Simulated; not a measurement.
MgSe built on the rocksalt prototype, relaxed with r2SCAN. Space group Fm-3m (No. 225), cubic; conventional cell a = 5.473 Å, 20.49 Å³ an atom. Around Mg lie 6 Se at 2.74 Å; around Se lie 6 Mg at 2.74 Å.

The axes x, y and z are those of this cell:
```yaml
crystal:
  lattice:
    - [0.00000, 2.73627, 2.73627]
    - [2.73627, 0.00000, 2.73627]
    - [2.73627, 2.73627, 0.00000]
  atoms:
    - { symbol: Mg, position: [0.00000, 0.00000, 0.00000] }
    - { symbol: Se, position: [0.50000, 0.50000, 0.50000] }
```

Unstrained: With PBE the valence top lies at Γ and the conduction bottom at X, 1.805 eV higher; the smallest vertical gap, at Γ, is 2.529 eV. With r2SCAN the valence top lies at Γ and the conduction bottom at X, 2.477 eV higher; the smallest vertical gap, at Γ, is 3.438 eV. HSE06 gives an indirect gap of 2.656 eV, from Γ to X; the least direct gap is 3.525 eV at Γ. Meshes: PBE 8×8×8, r2SCAN 8×8×8, HSE06 6×6×6. Strains are changes of length per length, and xy shears are angles. After each strain the atoms were relaxed again with r2SCAN within the symmetry that the strain leaves, so tilts or polar shifts that break it weren't tested; points keep the names that they have in the unstrained zone. (Simulation; spin polarisation is off.)

Question: One strain changed the r2SCAN stress by xx +0.08, yy +0.08, zz -0.05, xy +1.96 GPa (compression positive) and the gap by -0.240 eV (PBE), -0.254 eV (r2SCAN), -0.253 eV (HSE06). Which kind of strain was it, and roughly how large?

Answer: Xy shear, engineering strain (angle) -4.03 %. The pattern of the stress gives the kind; the size needs the stiffness, so it is an estimate.

Question: One strain changed the r2SCAN stress by xx +1.29, yy +1.29, zz +0.57 GPa (compression positive) and the gap by -0.011 eV (PBE), -0.010 eV (r2SCAN), -0.011 eV (HSE06). Which kind of strain was it, and roughly how large?

Answer: Biaxial -0.76 % in x and y, z held. The pattern of the stress gives the kind; the size needs the stiffness, so it is an estimate.

Question: Estimate what uniaxial +3.9 % along x, other directions held does to the gap.

Answer: PBE: the gap goes from 1.805 to 1.583 eV (-0.222 eV); with r2SCAN the top three valence levels at Γ, degenerate before, become 1+2 from the top over 175 meV. r2SCAN: the gap goes from 2.477 to 2.249 eV (-0.228 eV). HSE06: the gap goes from 2.656 to 2.409 eV (-0.247 eV). The r2SCAN energy rises by 10.5 meV an atom.

The runs are scalar-relativistic, without spin-orbit coupling.

The meshes of the hybrids are coarse, so their gaps aren't converged to the digits shown.

The splittings at Γ are without spin-orbit coupling, which regroups them where it is of like size or larger.

Wall time of the runs with 2 atoms in the input: PBE single point (4 runs), 0.97 to 1.4 s each; r2SCAN single point (4 runs), 2.1 to 2.9 s each; HSE06 single point (4 runs), 24 to 49 s each. They ran on 2 to 4 threads of Arm Neoverse V1 (where recorded). Launch command of the longest: `dft run input.yaml --threads 2 --pin off --max-ram 2211MiB --backend cpu --events-out ev --progress --plain --runs-dir out`. The times give a sense of scale, and aren't a controlled comparison. Some hosts were shared, so the times are rough. The program was a development build.
